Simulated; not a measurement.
# BaO (001) on SrNbO3(001): work function and capacitance, part 2 of 5

Wanted: Δφ, ε and EOT of BaO (001) on SrNbO3(001).

Plane-wave DFT, LDA, built-in PAW.

So far, work function, upper face (eV): step 2 (the bare metal) 2.25.

### 3. Film on the metal, relaxed, 17 atoms, units 1

System of this step: 1 unit of BaO (001) on SrNbO3(001). The cell holds 17 atoms: 3 Sr, 10 O, 3 Nb and 1 Ba. Cell: a = 3.917 Å, b = 3.917 Å, c = 30.675 Å, α = 90.0°, β = 90.0°, γ = 90.0°. Regions: metal, 15 atoms (3 Sr, 9 O and 3 Nb); film, 2 atoms (1 Ba and 1 O). Vacuum lies along c.

The structure is relaxed first, because levels and dipoles at a surface follow the positions of the outer atoms.

Input file input.yaml:

```yaml
crystal:
  lattice:
    - [3.91737157, 0.0, 0.0]
    - [0.0, 3.91737157, 0.0]
    - [0.0, 0.0, 30.6750881136]
  atoms:
    - { symbol: Sr, position: [0.0, 0.0, 0.2933976902] }
    - { symbol: O, position: [0.5, 0.5, 0.2933976902] }
    - { symbol: Nb, position: [0.5, 0.5, 0.3602929381] }
    - { symbol: O, position: [0.0, 0.5, 0.3602929381] }
    - { symbol: O, position: [0.5, 0.0, 0.3602929381] }
    - { symbol: Sr, position: [0.0, 0.0, 0.427188186] }
    - { symbol: O, position: [0.5, 0.5, 0.427188186] }
    - { symbol: Nb, position: [0.5, 0.5, 0.4940834338] }
    - { symbol: O, position: [0.0, 0.5, 0.4940834338] }
    - { symbol: O, position: [0.5, 0.0, 0.4940834338] }
    - { symbol: Sr, position: [0.0, 0.0, 0.5609786817] }
    - { symbol: O, position: [0.5, 0.5, 0.5609786817] }
    - { symbol: Nb, position: [0.5, 0.5, 0.6278739296] }
    - { symbol: O, position: [0.0, 0.5, 0.6278739296] }
    - { symbol: O, position: [0.5, 0.0, 0.6278739296] }
    - { symbol: Ba, position: [0.0, 0.0, 0.7066023098] }
    - { symbol: O, position: [0.5, 0.5, 0.7066023098] }
kpoints:
  mp_grid: { grid: [10, 10, 1] }
hamiltonian:
  xc: lda
scf:
  occupations: { method: fermi_dirac, width: 0.1 }
  convergence: { dr2_threshold: 1.0e-09 }
efield:
  axis: 3
  dipole_correction: true
  ramp_position: 0.97
  ramp_width: 0.06
relax:
  f_tol: 0.01
  max_steps: 90
  constraints: [{ sites: [0, 1, 2, 3, 4, 5, 6] }]
output:
  write_potential: true
  write_density: true
  volumetric_format: npy
```

Command:

```sh
$ dft run input.yaml --threads 4 --pin off --max-ram 12288MiB --backend cpu --events-out ev --progress --plain --runs-dir out
```

Numbers of over 12 decimals in the logs are rounded to 6 here.

What it wrote:

```text
[...]
Crystal: 17 atoms, lattice volume = 470.734 Å³
Basis set: ecut = 420 eV, 9295 PW (Γ)
Bands: 87, of which v1, the nominal top of the filled ones, is band 70 counted from 1 (69 counted from 0)
Symmetry: 8 space group operations
[...]
k-points: 21 of 100
[...]
SCF iter   1: F=—  HF=-35015.875560 eV  |F-HF|=—  |Δ(HF+E_count)|=         —  Δρ=1.19e-2  dr2=1.17e0  ethr=1.77e-3  p=0.023 e·Å  D=9.02e-3 V/Å  ΔV_dip=-0.28 eV  dr2_dipole=1.20e-1  V_vac-E_F(+/−)=2.20/2.48 eV  ⟨swp⟩=13.2  Hψ=11538  notcnv=0
[...]
SCF iter  13: F=-35015.711048 eV  HF=-35015.711048 eV  |F-HF|=7.49e-10  |Δ(HF+E_count)|=  4.80e-10  Δρ=3.33e-7  dr2=9.07e-10  ethr=1.00e-12  p=0.050 e·Å  D=1.90e-2 V/Å  ΔV_dip=-0.58 eV  dr2_dipole=1.48e-10  V_vac-E_F(+/−)=1.80/2.39 eV  ⟨swp⟩=7.6  Hψ=13285  notcnv=0
WARN: efield: at this solve's end the planar-averaged density reaches 1.74e-5 e/Å³ inside the ramp window [0.9374, 0.0626] (bound 1e-5 e/Å³); the window's nearer edge stands 7.08 Å from this solve's nearest atom along the axis. Its work functions, free energy, forces, stress, dipole, levels and responses can be off, and this figure does not tell by how much. A short vacuum, a low `basis.ecutwfc` or `basis.ecutrho_ratio` and negative occupations (`scf.occupations.method`) can put density there. See the manual's quickstart, § The vacuum guard
SCF 1 converged in 13 iterations: F = -35015.711048 eV  dr2 = 9.07e-10
[...]
relax step   1: F+E_penalty+E_count = -35015.71104786 eV  Δ(F+E_penalty+E_count) = +0.000e0 eV  max|allowed force component| = 1.483e0 eV/Å  Δτ_max = 0.0000 Å  (13 SCF iters, accepted)
[...]
SCF iter  15: F=-35016.147799 eV  HF=-35016.147799 eV  |F-HF|=1.27e-9  |Δ(HF+E_count)|=   1.71e-9  Δρ=3.47e-7  dr2=9.81e-10  ethr=1.00e-12  p=0.038 e·Å  D=1.48e-2 V/Å  ΔV_dip=-0.45 eV  dr2_dipole=6.41e-10  V_vac-E_F(+/−)=1.94/2.39 eV  ⟨swp⟩=8.9  Hψ=13775  notcnv=0
[...]
SCF 2 converged in 15 iterations: F = -35016.147799 eV  dr2 = 9.81e-10
relax step   2: F+E_penalty+E_count = -35016.14779907 eV  Δ(F+E_penalty+E_count) = -4.368e-1 eV  max|allowed force component| = 1.234e0 eV/Å  Δτ_max = 0.1921 Å  (15 SCF iters, accepted)
[...]
SCF iter  13: F=-35016.305248 eV  HF=-35016.305248 eV  |F-HF|=4.15e-10  |Δ(HF+E_count)|=   1.37e-9  Δρ=1.90e-7  dr2=2.11e-10  ethr=1.00e-12  p=-0.003 e·Å  D=-1.03e-3 V/Å  ΔV_dip=0.03 eV  dr2_dipole=4.17e-12  V_vac-E_F(+/−)=2.43/2.40 eV  ⟨swp⟩=9.5  Hψ=12476  notcnv=0
[...]
SCF 3 converged in 13 iterations: F = -35016.305248 eV  dr2 = 2.11e-10
[...]
relax step   3: F+E_penalty+E_count = -35016.30524845 eV  Δ(F+E_penalty+E_count) = -1.574e-1 eV  max|allowed force component| = 8.037e-1 eV/Å  Δτ_max = 0.1949 Å  (13 SCF iters, accepted)
[...]
relax step   4: F+E_penalty+E_count = -35016.38290072 eV  Δ(F+E_penalty+E_count) = -7.765e-2 eV  max|allowed force component| = 2.601e-1 eV/Å  Δτ_max = 0.1988 Å  (12 SCF iters, accepted)
[...]
relax step   5: F+E_penalty+E_count = -35016.40555097 eV  Δ(F+E_penalty+E_count) = -2.265e-2 eV  max|allowed force component| = 1.501e-1 eV/Å  Δτ_max = 0.0984 Å  (13 SCF iters, accepted)
[...]
relax step   6: F+E_penalty+E_count = -35016.40636896 eV  Δ(F+E_penalty+E_count) = -8.180e-4 eV  max|allowed force component| = 6.062e-2 eV/Å  Δτ_max = 0.0081 Å  (8 SCF iters, accepted)
[...]
relax step   7: F+E_penalty+E_count = -35016.40672070 eV  Δ(F+E_penalty+E_count) = -3.517e-4 eV  max|allowed force component| = 1.558e-2 eV/Å  Δτ_max = 0.0050 Å  (10 SCF iters, accepted)
SCF iter   1: F=—  HF=-35016.405967 eV  |F-HF|=—  |Δ(HF+E_count)|=         —  Δρ=4.32e-5  dr2=1.68e-5  ethr=2.15e-7  p=0.022 e·Å  D=8.48e-3 V/Å  ΔV_dip=-0.26 eV  dr2_dipole=6.24e-7  V_vac-E_F(+/−)=2.13/2.39 eV  ⟨swp⟩=2.0  Hψ=2963  notcnv=0  defer=19
[...]
SCF iter   7: F=-35016.406731 eV  HF=-35016.406731 eV  |F-HF|=1.46e-11  |Δ(HF+E_count)|=  1.75e-10  Δρ=1.62e-7  dr2=6.38e-10  ethr=1.00e-12  p=0.022 e·Å  D=8.54e-3 V/Å  ΔV_dip=-0.26 eV  dr2_dipole=3.89e-12  V_vac-E_F(+/−)=2.13/2.39 eV  ⟨swp⟩=9.0  Hψ=11756  notcnv=0
[...]
SCF 8 converged in 7 iterations: F = -35016.406731 eV  dr2 = 6.38e-10
relax step   8: F+E_penalty+E_count = -35016.40673131 eV  Δ(F+E_penalty+E_count) = -1.061e-5 eV  max|allowed force component| = 6.623e-3 eV/Å  Δτ_max = 0.0008 Å  (7 SCF iters, accepted)
NSCF: frozen V_eff on 21 k-points
[...]
SCF converged after 7 iterations
Free energy (F): -35016.406731 eV
[...]
Internal energy: -35016.230243 eV  (E = F + TS)
E sigma→0 (E₀):  -35016.318487 eV
Entropy (-TS):   -0.176488 eV (-10.382 meV/atom)
Fermi energy:    5.538469 eV
Dipole field:    D = 0.008543 V/Å  (p = 0.022224 e·Å, saw-weighted, corrected)
Work function:   Φ+ = 2.1298 eV   Φ− = 2.3920 eV
[...]
Vacuum region:   at the solve's end the planar-averaged density reaches 1.17e-5 e/Å³ inside the ramp window [0.9374, 0.0626] (bound 1e-5 e/Å³); by the running means of the window's planes the mean density over a ramp is at most 1.01e-5 e/Å³, which is held to the bound (the quickstart, § The vacuum guard, A window that rings)
[...]
--- Forces (eV/Å), atoms counted from 1 ---
  atom   1  Sr     0.00000000     0.00000000     0.83477695
  atom   2  O      0.00000000     0.00000000     0.30495123
  atom   3  Nb     0.00000000     0.00000000    -0.66637142
  atom   4  O      0.00000000     0.00000000     0.09821019
  atom   5  O      0.00000000     0.00000000     0.09821019
  atom   6  Sr     0.00000000     0.00000000    -0.03754554
  atom   7  O      0.00000000     0.00000000    -0.63256994
  atom   8  Nb     0.00000000     0.00000000    -0.00662272
  atom   9  O      0.00000000     0.00000000     0.00195321
  atom  10  O     -0.00000000     0.00000000     0.00195321
  atom  11  Sr    -0.00000000     0.00000000    -0.00137852
  atom  12  O      0.00000000     0.00000000     0.00450924
  atom  13  Nb     0.00000000     0.00000000    -0.00145805
  atom  14  O      0.00000000     0.00000000     0.00044186
  atom  15  O     -0.00000000     0.00000000     0.00044186
  atom  16  Ba     0.00000000     0.00000000    -0.00018119
  atom  17  O      0.00000000     0.00000000     0.00006615
  max |Σ_I F_I| component: 6.13e-4 eV/Å
--- Band table (eV; the first three rows and the last of 21) ---
  k-point 0: bands = [... 66 lower, 1.6067, 1.6067, 4.2139, 4.3276, 4.4696, 4.6629, 4.6629, 5.3433, ... 13 higher]
  k-point 1: bands = [... 66 lower, 1.5635, 1.6786, 4.5246, 4.6160, 4.7079, 4.7638, 4.8440, 5.4283, ... 13 higher]
  k-point 2: bands = [... 66 lower, 1.5199, 1.7086, 4.7524, 5.2784, 5.3773, 5.3867, 5.4584, 5.6368, ... 13 higher]
  k-point 20: bands = [... 66 lower, 1.9709, 1.9709, 7.2230, 7.2230, 7.3914, 7.3914, 7.5783, 7.5783, ... 13 higher]
--- Relaxed structure (8 steps of the walk, 8 accepted, 0 SCFs on fresh bases) ---
  F+E_penalty+E_count = -35016.40673131 eV   max|allowed force component| = 6.623e-3 eV/Å
  atoms:
    - { symbol: Sr, position: [0.0, 0.0, 0.293398] }
    - { symbol: O, position: [0.500000, 0.500000, 0.293398] }
    - { symbol: Nb, position: [0.500000, 0.500000, 0.3602929381] }
    - { symbol: O, position: [0.0, 0.500000, 0.3602929381] }
    - { symbol: O, position: [0.500000, 0.0, 0.3602929381] }
    - { symbol: Sr, position: [0.0, 0.0, 0.427188] }
    - { symbol: O, position: [0.500000, 0.500000, 0.427188] }
    - { symbol: Nb, position: [0.500000, 0.500000, 0.492759] }
    - { symbol: O, position: [0, 0.500000, 0.492745] }
    - { symbol: O, position: [0.500000, 0.0, 0.492745] }
    - { symbol: Sr, position: [0, 0.0, 0.557656] }
    - { symbol: O, position: [0.500000, 0.500000, 0.558417] }
    - { symbol: Nb, position: [0.500000, 0.500000, 0.624095] }
    - { symbol: O, position: [0, 0.500000, 0.623031] }
    - { symbol: O, position: [0.500000, 0.0, 0.623031] }
    - { symbol: Ba, position: [0, 0.0, 0.689351] }
    - { symbol: O, position: [0.500000, 0.500000, 0.689547] }
```

It took 3.8 min on 4 threads of Arm Neoverse V2, shared host; peak memory 1.4 GiB; 15 min of CPU time.

Step by step:

```csv
step,energy less that of the first step (eV),largest force component (eV/Å)
1,0.0000,1.4833
2,-0.4368,1.2340
3,-0.5942,0.8037
4,-0.6719,0.2601
5,-0.6945,0.1501
6,-0.6953,0.0606
7,-0.6957,0.0156
8,-0.6957,0.0066
```

Forces are held to the 8 operations that the run works with; a distortion that breaks them can't arise in this run.

The atoms that moved most (Å):

```csv
atom,dx,dy,dz,length
Ba16,0.000,0.000,-0.529,0.529
O17,0.000,0.000,-0.523,0.523
O15,0.000,0.000,-0.149,0.149
O14,0.000,0.000,-0.149,0.149
Nb13,0.000,0.000,-0.116,0.116
Sr11,0.000,0.000,-0.102,0.102
O12,0.000,0.000,-0.079,0.079
O10,0.000,0.000,-0.041,0.041
```

Numbers from this step:

```
energy at zero smearing        : -35016.3185 eV
work function, upper face      : 2.130 eV
work function, lower face      : 2.392 eV
dipole along the normal        : 0.02222 e·Å
step between the vacuum levels : -0.2622 eV
```

Running mean over 4.104 and then 2.77 Å of the planar mean; the ramp of the sawtooth is left out. Table of electron's electrostatic potential energy less the Fermi level by z:

```csv
z (Å),electron's electrostatic potential energy less the Fermi level (eV)
4,2.31
5,2.10
6,0.960
7,-1.24
8,-4.19
9,-7.06
10,-9.15
11,-10.1
12,-10.2
13,-10.3
14,-10.4
15,-10.4
16,-10.5
17,-10.4
18,-10.4
19,-10.1
20,-9.23
21,-7.13
22,-4.47
23,-1.60
24,0.453
25,1.68
26,2.00
27,2.09
```

The relaxation took 8 steps and lowered the energy by 0.70 eV; the largest force on the free atoms ends at 0.0066 eV/Å.

The work function is now 2.13 eV, -0.12 eV from the bare metal.

### 4. Atoms held, 17 atoms, units 1, field 0.1 V/Å

A sawtooth potential applies the field, turning back in the middle of the vacuum. With the dipole correction the typed value is the field outside the slab. The induced dipole is small, so the SCF threshold is tight.

Input file input.yaml:

```yaml
crystal:
  lattice:
    - [3.91737157, 0.0, 0.0]
    - [0.0, 3.91737157, 0.0]
    - [0.0, 0.0, 30.6750881136]
  atoms:
    - { symbol: Sr, position: [0.0, 0.0, 0.2933976902] }
    - { symbol: O, position: [0.5, 0.5, 0.2933976902] }
    - { symbol: Nb, position: [0.5, 0.5, 0.3602929381] }
    - { symbol: O, position: [0.0, 0.5, 0.3602929381] }
    - { symbol: O, position: [0.5, 0.0, 0.3602929381] }
    - { symbol: Sr, position: [0.0, 0.0, 0.427188186] }
    - { symbol: O, position: [0.5, 0.5, 0.427188186] }
    - { symbol: Nb, position: [0.5, 0.5, 0.4927592045] }
    - { symbol: O, position: [0.0, 0.5, 0.4927452741] }
    - { symbol: O, position: [0.5, 0.0, 0.4927452741] }
    - { symbol: Sr, position: [0.0, 0.0, 0.5576563918] }
    - { symbol: O, position: [0.5, 0.5, 0.5584165969] }
    - { symbol: Nb, position: [0.5, 0.5, 0.6240951705] }
    - { symbol: O, position: [0.0, 0.5, 0.6230309912] }
    - { symbol: O, position: [0.5, 0.0, 0.6230309912] }
    - { symbol: Ba, position: [0.0, 0.0, 0.6893507479] }
    - { symbol: O, position: [0.5, 0.5, 0.6895474416] }
kpoints:
  mp_grid: { grid: [10, 10, 1] }
hamiltonian:
  xc: lda
scf:
  occupations: { method: fermi_dirac, width: 0.1 }
  convergence: { dr2_threshold: 1.0e-10 }
efield:
  axis: 3
  dipole_correction: true
  ramp_position: 0.97
  ramp_width: 0.06
  amplitude: 0.1
output:
  write_potential: true
  write_density: true
  volumetric_format: npy
```

What it wrote:

```text
[...]
Crystal: 17 atoms, lattice volume = 470.734 Å³
Basis set: ecut = 420 eV, 9295 PW (Γ)
Bands: 87, of which v1, the nominal top of the filled ones, is band 70 counted from 1 (69 counted from 0)
Symmetry: 8 space group operations
[...]
k-points: 21 of 100
[...]
SCF iter   1: F=—  HF=-35039.154701 eV  |F-HF|=—  |Δ(HF+E_count)|=         —  Δρ=1.18e-1  dr2=8.33e1  ethr=3.10e-3  p=0.135 e·Å  D=5.20e-2 V/Å  ΔV_dip=-1.59 eV  dr2_dipole=3.12e0  V_vac-E_F(+/−)=6.46/5.25 eV  ⟨swp⟩=14.0  Hψ=11959  notcnv=0
[...]
SCF iter  28: F=-35016.417564 eV  HF=-35016.417564 eV  |F-HF|=3.64e-11  |Δ(HF+E_count)|=  8.00e-11  Δρ=1.11e-7  dr2=9.24e-11  ethr=1.00e-12  p=0.194 e·Å  D=7.48e-2 V/Å  ΔV_dip=-2.29 eV  dr2_dipole=3.44e-12  V_vac-E_F(+/−)=2.49/1.97 eV  ⟨swp⟩=20.6  Hψ=11397  notcnv=0
[...]
SCF 1 converged in 28 iterations: F = -35016.417564 eV  dr2 = 9.24e-11
[...]
SCF converged after 28 iterations
Free energy (F): -35016.417564 eV
[...]
Internal energy: -35016.241496 eV  (E = F + TS)
E sigma→0 (E₀):  -35016.329530 eV
Entropy (-TS):   -0.176068 eV (-10.357 meV/atom)
Fermi energy:    5.539870 eV
Dipole field:    D = 0.074749 V/Å  (p = 0.194454 e·Å, saw-weighted, corrected)
Work function:   not extracted (applied field tilts the vacuum); planar V_es + V_field profile in the machine report
[...]
--- Band table (eV; the first three rows and the last of 21) ---
  k-point 0: bands = [... 66 lower, 1.6123, 1.6123, 4.2145, 4.3293, 4.4711, 4.6642, 4.6642, 5.3255, ... 13 higher]
  k-point 1: bands = [... 66 lower, 1.5698, 1.6842, 4.5251, 4.6176, 4.7092, 4.7654, 4.8450, 5.4122, ... 13 higher]
  k-point 2: bands = [... 66 lower, 1.5169, 1.7155, 4.7536, 5.2787, 5.3792, 5.3869, 5.4599, 5.6380, ... 13 higher]
  k-point 20: bands = [... 66 lower, 1.9607, 1.9607, 7.2116, 7.2116, 7.3955, 7.3955, 7.5836, 7.5836, ... 13 higher]
```

Wall time 97 s (4 threads); peak memory 1.6 GiB; 6.3 min of CPU time.

This step gave:

```
energy at zero smearing : -35016.3295 eV
dipole along the normal : 0.1945 e·Å
```

The dipole is 0.194 e·Å.

### 5. Single point, 17 atoms, units 1, field -0.1 V/Å

input.yaml, as its differences from that of step 4:

```diff
@@ -35,3 +35,3 @@
   ramp_width: 0.06
-  amplitude: 0.1
+  amplitude: -0.1
 output:
```

What it wrote:

```text
[...]
Crystal: 17 atoms, lattice volume = 470.734 Å³
Basis set: ecut = 420 eV, 9295 PW (Γ)
Bands: 87, of which v1, the nominal top of the filled ones, is band 70 counted from 1 (69 counted from 0)
Symmetry: 8 space group operations
[...]
k-points: 21 of 100
[...]
SCF iter   1: F=—  HF=-35039.156097 eV  |F-HF|=—  |Δ(HF+E_count)|=         —  Δρ=1.18e-1  dr2=8.30e1  ethr=3.10e-3  p=-0.135 e·Å  D=-5.20e-2 V/Å  ΔV_dip=1.60 eV  dr2_dipole=2.77e0  V_vac-E_F(+/−)=5.22/6.45 eV  ⟨swp⟩=14.1  Hψ=12048  notcnv=0
[...]
SCF iter  26: F=-35016.413126 eV  HF=-35016.413126 eV  |F-HF|=9.46e-11  |Δ(HF+E_count)|=  8.00e-11  Δρ=4.40e-8  dr2=2.85e-11  ethr=1.00e-12  p=-0.150 e·Å  D=-5.77e-2 V/Å  ΔV_dip=1.77 eV  dr2_dipole=9.18e-13  V_vac-E_F(+/−)=1.72/2.78 eV  ⟨swp⟩=21.7  Hψ=9308  notcnv=0
[...]
SCF 1 converged in 26 iterations: F = -35016.413126 eV  dr2 = 2.85e-11
[...]
SCF converged after 26 iterations
Free energy (F): -35016.413126 eV
[...]
Internal energy: -35016.236438 eV  (E = F + TS)
E sigma→0 (E₀):  -35016.324782 eV
Entropy (-TS):   -0.176688 eV (-10.393 meV/atom)
Fermi energy:    5.531368 eV
Dipole field:    D = -0.057747 V/Å  (p = -0.150224 e·Å, saw-weighted, corrected)
Work function:   not extracted (applied field tilts the vacuum); planar V_es + V_field profile in the machine report
[...]
--- Band table (eV; the first three rows and the last of 21) ---
  k-point 0: bands = [... 66 lower, 1.5954, 1.5954, 4.2075, 4.3201, 4.4624, 4.6558, 4.6558, 5.3536, ... 13 higher]
  k-point 1: bands = [... 66 lower, 1.5515, 1.6672, 4.5183, 4.6085, 4.7007, 4.7566, 4.8370, 5.4376, ... 13 higher]
  k-point 2: bands = [... 66 lower, 1.5158, 1.6959, 4.7452, 5.2722, 5.3697, 5.3806, 5.4512, 5.6296, ... 13 higher]
  k-point 20: bands = [... 66 lower, 1.9744, 1.9744, 7.2278, 7.2278, 7.3812, 7.3812, 7.5672, 7.5672, ... 13 higher]
```

The job ended after 90 s (4 threads; peak memory 1.6 GiB; 5.8 min of CPU time).

This step gave:

```
energy at zero smearing : -35016.3248 eV
dipole along the normal : -0.1502 e·Å
```

The dipole is -0.150 e·Å.

[end of part 2 of 5]

[Logs are printed without paths, hosts, clocks, repeated set-up lines and the standing remarks that a program may print on its own settings, such as how far it seeks lower states.]

[Hosts, paths, dates, database ids (printed as entryN), source tags and the programs' standing remarks are cut or masked in the printed files.]

[Maps of the electrostatic potential energy from the program leave out the sawtooth potential of an applied field or a dipole correction, so their vacuum need not be flat; planar profiles and work functions include it.]
